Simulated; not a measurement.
Relaxed sheet of CaBrCl (a trial structure of the 1H type):

```
Ca Cl Br
1.0
     3.96727    0.00000    0.00000
    -1.98363    3.43576    0.00000
     0.00000    0.00000   32.00000
Ca Cl Br
1 1 1
Cartesian
  0.0000 0.0000 16.0755
  0.0000 2.2905 17.6499
  0.0000 2.2905 14.2746
```

All numbers below come from an electronic-structure code, DFT PBE+D3(BJ), scalar-relativistic, plane waves, PAW. Plane waves to 420 eV, a k mesh through Γ of 9×9×1 on the computed 3-atom cell and Gaussian smearing (0.02 eV); no spin polarisation. No periodic images along c.

Atoms relax at each strain; stress is positive in compression. Unstrained: gap 4.22 eV, thickness 3.375 Å.

(1) How does it respond to biaxial strain of -4, -2, +2, +4, +7 %?

An odd mesh misses points on the zone edge, so a gap read on it can be too wide.

Results:

(1)
```tsv
strain (%)	ΔE (meV/cell)	σxx (N/m)	σyy (N/m)	gap	thickness (Å)
-4	63.8	2.02	2.02	3.89 eV	3.453
-2	15.5	0.94	0.94	4.06 eV	3.413
+2	14.0	-0.80	-0.80	4.33 eV	3.343
+4	54.5	-1.49	-1.49	4.35 eV	3.315
+7	159.0	-2.35	-2.35	4.25 eV	3.279
```

Wall time of the runs with 3 atoms in the input, where recorded: PBE+D3(BJ) relaxation (5 runs), 21 to 24 s each; PBE+D3(BJ) cell relaxation, 32 s. They ran on one thread (processor not recorded). Each time covers all that its run computed. The program was a development build.
